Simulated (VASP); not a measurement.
# CdS: transport in the constant relaxation-time approximation

CdS, P6_3mc (no. 186), 4 atoms in the cell. PBE, Boltzmann transport, constant relaxation time; PAW potentials Cd, S (PBE set).

Dense mesh (KPOINTS_ELPH): 32 × 32 × 17.

## Input

INCAR:
```
ALGO = Normal ; EDIFF = 1E-8
EFERMI = MIDGAP ; ELPH_FERMI_NEDOS = 5001
ELPH_ISMEAR = -24 ; ELPH_MODE = TRANSPORT
ELPH_NBANDS = 34 ; ELPH_SCATTERING_APPROX = CRTA
ELPH_SELFEN_CARRIER_DEN = -5e19 -5e18 5e18 5e19 ; ELPH_SELFEN_TEMPS = 150 300 450 600
ENCUT = 440 ; GGA = PE
ISMEAR = 0 ; KPAR = 4
LASPH = True ; LCHARG = False
LREAL = False ; LWAVE = False
NELM = 100 ; PREC = Accurate
SIGMA = 0.01 ; TRANSPORT_NEDOS = 5001
TRANSPORT_RELAXATION_TIME = 1E-14
```

KPOINTS:
```
Automatic mesh
0
Gamma
  10 10 6
  0 0 0
```

KPOINTS_ELPH:
```
Automatic mesh
0
Gamma
  32 32 17
  0 0 0
```

POSCAR:
```
CdS
1.0
    4.1500000000      0.0000000000      0.0000000000
   -2.0750000000      3.5940054257      0.0000000000
    0.0000000000      0.0000000000      6.7370000000
Cd S
2 2
Direct
    0.6666666667      0.3333333333      0.5000000000
    0.3333333333      0.6666666667      0.0000000000
    0.6666666667      0.3333333333      0.8750000000
    0.3333333333      0.6666666667      0.3750000000
```

Commands:
```
cat potpaw_PBE.64/Cd/POTCAR potpaw_PBE.64/S/POTCAR > POTCAR
mpirun -np 4 vasp_std > vasp.out
```

## Result

- Electron mobility at 300 K (cm^2/(V s)): 141
- Hole mobility at 300 K (cm^2/(V s)): 15
- Electrons less holes for that mobility (10^18 cm^-3): 5.00
- Holes less electrons for that mobility (10^18 cm^-3): 5.00
- Seebeck coefficient under electron doping at 300 K (uV/K): -112
- Seebeck coefficient under hole doping at 300 K (uV/K): 451

Transport by carrier density, chemical potential or approximation:

| approximation | T (K) | electrons less holes (cm^-3) | conductivity (S/m) | mobility (cm^2/(V s)) | Seebeck (uV/K) |
|---|---|---|---|---|---|
| CRTA | 300 | -5.00e+19 | 1.18e+04 | 14.8 | 258.2 |
| CRTA | 300 | -5.00e+18 | 1.19e+03 | 14.8 | 451.1 |
| CRTA | 300 | 5.00e+18 | 1.13e+04 | 141 | -112.0 |
| CRTA | 300 | 5.00e+19 | 7.11e+04 | 88.7 | -34.3 |

Limits: Conductivity, mobility and heat conductivity scale with the typed relaxation time, here the same at all temperatures, so the change of scattering with temperature is missing; runs without spin-orbit coupling miss its shifts and splittings of the bands, which are large with heavy elements; mobilities and Seebeck coefficients hold at a net 5e+18 electrons or 5e+18 holes per cm3, the lowest densities typed.

VASP 6.6.1 took 467 s on 4 cores (Intel Xeon Platinum 8488C (Sapphire Rapids)), a shared host.
